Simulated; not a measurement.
A one-shot G0W0 calculation of AlBP2 as one 4-atom ordering on the zincblende lattice with a PAW code, at the level G0W0@PBE with 241 empty bands, a screening cutoff of 140 eV and a 4×4×4 mesh. The geometry is the r2SCAN minimum.

```yaml
crystal:
  lattice:
    - [1.7646833274, 1.018840394, 5.9504098069]
    - [-1.7646833274, 1.018840394, 5.9504098069]
    - [0.0, -2.0376807883, 5.9504098069]
  atoms:
    - { symbol: B, position: [0.9979405364, -0.0020594636, -0.0020594636] }
    - { symbol: Al, position: [0.4987257359, 0.4987257359, 0.4987257359] }
    - { symbol: P, position: [0.3659441996, 0.3659441996, 0.3659441996] }
    - { symbol: P, position: [0.8873895281, 0.8873895281, 0.8873895281] }
kpoints:
  mp_grid: { grid: [4, 4, 4] }
hamiltonian:
  xc: pbe
scf:
  occupations: { method: fixed }
gw:
  n_empty_bands: 241
  ecut_chi: 140
  qp_bands: [v2, c2]
  qp_kpoints: band_edges
  screening: { model: godby_needs }
```

Some lines of the output have been replaced by numbered gaps.
```
Functional definition: PBE
Crystal: 4 atoms, lattice volume = 64.191 Å³
[1]
Bands: 12, of which v1, the nominal top of the filled ones, is band 8 counted from 1 (7 counted from 0)
[2]
preconditioner: auto → none  [insulator: Δε(μ)=0.731 eV  ℏωp=18.5 eV]
SCF converged after 7 iterations
Free energy (F): -2205.530104 eV
Fermi energy:    7.282123 eV
--- Band table (eV; the first three rows and the last of 13) ---
  k-point 0: bands = […, -0.5336, 5.1923, 5.1923, 6.4189, 7.2821, 7.2821, 8.7802, 9.7812, 10.1155, 10.1155]
  k-point 1: bands = […, 0.0960, 2.2646, 4.0433, 4.2966, 5.4672, 6.2219, 9.1372, 10.0182, 11.3597, 11.9702]
  k-point 2: bands = […, -0.1772, 1.3726, 2.6349, 3.3533, 3.6791, 5.5442, 8.7329, 9.8037, 11.1854, 12.5317]
  k-point 12: bands = […, 1.8302, 3.1790, 5.2456, 5.2456, 7.0173, 7.0173, 8.9106, 10.5283, 10.5794, 10.5794]
--- G₀W₀: ω_p = 18.5388 eV, 64 q-points, 241 empty bands' worth ---
    ik  band        ε_KS         Σx   Σc(E_QP)       V_xc       Z   E_QP_lin       E_QP  E_QP is
     0     7  [3]
     0     8      7.2821   -16.4215     1.3912   -14.4965  0.7735     6.7467     6.7483  root
     0     9      8.7802    -8.8257    -4.4905   -13.5944  0.7711     9.0590     9.0584  root
     0    10      9.7812    -7.4017    -4.3527   -12.0911  0.7791    10.1188    10.1179  root
     1     7  [4]
     1     8      6.2219   -16.1906     1.7575   -13.8462  0.7695     5.6326     5.6350  root
     1     9      9.1372    -7.1372    -4.4616   -11.8534  0.7790     9.3922     9.3918  root
     1    10     10.0182    -6.6236    -4.3965   -11.2616  0.7836    10.2601    10.2597  root
     3     7      5.8270   -15.8877     1.4709   -13.8975  0.7725     5.3061     5.3078  root
     3     8      6.5286   -16.2833     1.6159   -14.1041  0.7711     5.9633     5.9654  root
     3     9      8.7923    -7.3107    -4.2998   -11.8379  0.7816     9.0201     9.0198  root
     3    10     10.0590    -7.1089    -4.4395   -11.7970  0.7829    10.3081    10.3076  root
     6     7      5.3489   -16.0375     1.6995   -13.7852  0.7691     4.7940     4.7961  root
     6     8      6.0240   -16.4332     1.8349   -14.0053  0.7684     5.4285     5.4310  root
     6     9      8.0258    -6.2346    -3.8973   -10.2115  0.7960     8.1054     8.1054  root
     6    10      8.2226    -6.8708    -4.1399   -11.1689  0.7855     8.3810     8.3808  root
     7     7      7.1442   -16.3544     1.4276   -14.3928  0.7728     6.6085     6.6102  root
     7     8      7.1442   -16.3544     1.4276   -14.3928  0.7728     6.6085     6.6102  root
     7     9      8.8727    -8.7155    -4.5524   -13.5643  0.7700     9.1698     9.1692  root
     7    10     10.3500    -7.3327    -4.7154   -12.4247  0.7723    10.7277    10.7265  root
     8     7      4.9159   -15.7636     1.8886   -13.2828  0.7671     4.3212     4.3238  root
     8     8      6.2182   -16.2757     1.7784   -13.9080  0.7692     5.6264     5.6289  root
     8     9      8.5710    -7.0683    -4.0977   -11.3758  0.7851     8.7809     8.7806  root
     8    10     10.0614    -6.8224    -4.6682   -11.7505  0.7784    10.3218    10.3213  root
     9     7      4.4286   -15.9405     1.9971   -13.3624  0.7645     3.8451     3.8476  root
     9     8      5.7809   -16.3383     1.9354   -13.7930  0.7672     5.1682     5.1710  root
     9     9      8.3837    -6.6863    -4.1973   -11.0489  0.7868     8.5491     8.5489  root
     9    10      9.2223    -6.4055    -4.2279   -10.7620  0.7879     9.3510     9.3509  root
    11     7      4.2094   -15.9867     2.2336   -13.1329  0.7616     3.5861     3.5892  root
    11     8  [5]
    11     9      8.6012    -6.4944    -4.0260   -10.6548  0.7908     8.7356     8.7355  root
    11    10      9.4724    -6.3156    -4.2183   -10.7248  0.7921     9.6635     9.6632  root
    12     7      7.0173   -16.3413     1.4818   -14.3209  0.7721     6.4768     6.4786  root
    12     8      7.0173   -16.3413     1.4818   -14.3209  0.7721     6.4768     6.4786  root
    12     9  [6]
    12    10     10.5283    -7.0212    -4.5321   -11.8338  0.7811    10.8094    10.8088  root
```

The points are ik 0 = (0, 0, 0) (Γ), ik 1 = (0, 0, 1/4), ik 3 = (0, 1/4, 1/4), ik 6 = (0, -1/2, -1/2), ik 7 = (1/4, 1/4, 1/4), ik 8 = (1/4, 1/4, -1/2), ik 9 = (1/4, 1/4, -1/4), ik 11 = (1/4, -1/2, -1/4), ik 12 = (-1/2, -1/2, -1/2); band 8 is the last filled one.

Problem. What stood in the gaps? They hold quasiparticle rows, cutoff and plane waves at Γ, the symmetry found.

Solution.
```
[1]
Basis set: ecut = 420 eV, 1249 PW (Γ)
[2]
Symmetry: 6 space group operations
Space group: R3m (ITA 160)
[3]
     0     7      7.2821   -16.4215     1.3912   -14.4965  0.7735     6.7467     6.7483  root
[4]
     1     7      5.4672   -15.9369     1.5586   -13.8586  0.7708     4.9457     4.9474  root
[5]
    11     8      4.7962   -15.8557     1.9689   -13.2685  0.7659     4.1751     4.1780  root
[6]
    12     9      8.9106    -8.6719    -4.5765   -13.5515  0.7694     9.2144     9.2137  root
```
The trailing digits, and the zero of the energies, depend on the potentials and thresholds.

Command: `dft run input.yaml --threads 2 --pin off --max-ram 3686MiB --backend cpu --events-out ev --progress --plain --runs-dir out`.

Problem. What wall time did it need on 2 threads of Intel(R) Xeon(R) 6975P-C (Granite Rapids) (shared host), and what peak of host memory did it reach?

Solution. About 65 s, with a peak of 0.8 GiB.

Values at 0 K without nuclear motion; spin polarisation is off, and the phase may be a hypothetical one.

For so narrow a gap this mesh doesn't settle the screening, and the bands and cutoff are finite.
